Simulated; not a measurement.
**GdZn (CsCl type): zero-pressure volume and bulk modulus with revPBE**

An exercise on one series of results from a longer session: the logs are not shown, and one member is left open.

Computed with an electronic-structure code (DFT revPBE with U = 6 eV on Gd 4f, scalar-relativistic, plane waves, PAW, unless a step's input says otherwise).

1 further run of the same task is left out (set aside as unsound or not needed).

## Starting point

The structure is cubic, space group Pm-3m (No. 221). Conventional cell: a = 3.618 Å, b = 3.618 Å, c = 3.618 Å, α = 90.00°, β = 90.00°, γ = 90.00°. Gd (site symmetry m-3m) has 8 Zn at 3.13 Å as nearest neighbours. Around Zn (site symmetry m-3m) lie 8 Gd at 3.13 Å.

Coordinates:

```cif
data_structure
_symmetry_space_group_name_H-M 'Pm-3m'
_symmetry_Int_Tables_number 221
_cell_length_a 3.6180
_cell_length_b 3.6180
_cell_length_c 3.6180
_cell_angle_alpha 90.000
_cell_angle_beta 90.000
_cell_angle_gamma 90.000
_cell_volume 47.36
loop_
_atom_site_label
_atom_site_type_symbol
_atom_site_symmetry_multiplicity
_atom_site_Wyckoff_symbol
_atom_site_fract_x
_atom_site_fract_y
_atom_site_fract_z
_atom_site_occupancy
Gd1 Gd 1 a 0.00000 0.00000 0.00000 1
Zn1 Zn 1 b 0.50000 0.50000 0.50000 1
```

At PBE+U (U_eff = 6 eV on Gd 4f), an earlier run found -0.40 GPa for this cell of 23.680 Å³/atom (8×8×8 mesh), no gap, moments in the atoms' spheres Gd 7.28 μB.

Set-up of the first run:

input.yaml reads:

```yaml
crystal:
  lattice:
    - [3.6180013998, 0.0, 0.0]
    - [0.0, 3.6180013998, 0.0]
    - [0.0, 0.0, 3.6180013998]
  atoms:
    - { symbol: Gd, position: [0.0, 0.0, 0.0], spin: 8.01 }
    - { symbol: Zn, position: [0.5, 0.5, 0.5] }
basis:
  ecutwfc: 420
  ecutrho_ratio: 4
kpoints:
  mp_grid: { grid: [8, 8, 8] }
hamiltonian:
  xc: revpbe
  hubbard: { sites: [{ species: Gd, l: f, u_eff: 6.0 }] }
scf:
  occupations: { method: gaussian, width: 0.05 }
  lower_state_search: "off"
output:
  forces: true
  stress: true
  eigenvalues: true
  populations: true
  hubbard: { sites: [{ species: Gd, l: f }] }
magnetization:
  spin_polarized: true
checkpoint:
  read: start.run
  write: ck
  compress: false
  write_wavefunctions: false
  write_every: 100000
```

start.run holds the state of a PBE+U run on this cell.

Command:

```console
> dft run input.yaml --threads 4 --pin off --max-ram 6144MiB --backend cpu --events-out ev --progress --plain --runs-dir out
```

Steps of the session up to this table: At the given cell; Stepping to 23.868 Å³/atom; Stepping to 24.192 Å³/atom; Volume × 0.98 of the new zero; Volume × 1.02 of the new zero; Volume × 0.96 of the new zero; Volume × 1.04 of the new zero.

One table of the session follows, with a row left open; its other results are not shown here.

It belongs to the step «Energy and pressure against volume». 

| volume (Å³/atom) | energy (meV/atom) | pressure (GPa) |
| --- | --- | --- |
| 23.224 | 6.92 | 2.37 |
| 23.708 | 1.65 | 1.12 |
| 24.192 | 0.00 | 0.00 |
| 24.676 | ? | ? |
| 25.160 | 6.21 | -1.93 |

Q: Estimate the row for volume (Å³/atom) = 24.676 from the others.

Worked estimate for «energy (meV/atom)». A straight line through the neighbours (24.192, 0.00) and (25.160, 6.21) gives 0.00 + (6.21 − 0.00) × (24.676 − 24.192) / (25.160 − 24.192) = 3.10; a parabola fitted to 3 rows on both sides gives 1.52.

**Answer.** energy (meV/atom): 1.64; pressure (GPa): -1.02. In «energy (meV/atom)» the line misses by +1.46 and the parabola by -0.12.

Limits of these values: Warnings in the runs' records: filled band counts differ across k points.

Wall time of the runs with 2 atoms in the input, where recorded: PBE+U single point, 1.6 s; revPBE+U single point (7 runs), 1.6 to 2.4 s each. They ran on 4 threads of Intel Xeon Platinum 8488C (Sapphire Rapids). The times give a sense of scale, and aren't a controlled comparison. The hosts were shared, so the times are rough. The program was a development build.
